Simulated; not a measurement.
Put TaGe4Pt in P4/mmm (No. 123): Ta on 1a; Ge on 4i; Pt on 1d. Recipe of this trial structure of TaGe4Pt: species swapped into a database cell of CePrO4, with Ta on the Ce sites, Pt on the Pr sites and Ge on the O sites.

These are results of an electronic-structure code, DFT PBE, scalar-relativistic, plane waves, PAW, not measurements. Cutoff 420 eV, Γ-centred mesh, Gaussian smearing, no spin polarisation.

Energies over the elements count from the elements' standard structures at the same level, with no fitted energy shifts.

Question: Which cell and coordinates does it relax to?

Answer:

Space group P4/mmm (No. 123). a = 3.893 Å, b = 3.893 Å, c = 7.362 Å, α = 90.00°, β = 90.00°, γ = 90.00°
```csv
atom,site,symmetry,x,y,z
Ta,1a,4/mmm,0.0000,0.0000,0.0000
Ge,4i,2mm.,0.5000,0.0000,0.7383
Pt,1d,4/mmm,0.5000,0.5000,0.5000
```

Ta is surrounded by 8 Ge at 2.74 Å; around Ge lie 2 Pt at 2.62 Å, 2 Ta at 2.74 Å and 4 Ge at 2.75 Å; around Pt lie 8 Ge at 2.62 Å. Another local minimum with the same sites may exist.

Question: Where does its energy lie, and is it a metal?

Answer: The energy over the elements is −0.08 eV/atom and the gap on the 8×8×4 mesh of the 6-atom cell is 0 eV (a metal).

The last run used Gaussian smearing of 0.10 eV. Spin–orbit coupling, which can matter for Pt and Ta, is left out. Symmetry constrained the relaxation, so the result can be a saddle point. Another cell of the same search, in Cm, lies 56 meV/atom lower, so this cell isn't the stable form at this level.

Time and hardware: 3 of the runs behind this (PBE cell relaxation; inputs of 6 atoms) needed 72 s to 14 min of wall time each, on one thread of Intel Xeon at 2.7 GHz. Launch command: `dft run input.yaml --threads 1 --pin off --max-ram 2560MiB --backend cpu --events-out ev --progress --plain --runs-dir out`. The hosts were shared, so the times are rough. The program was a development build.
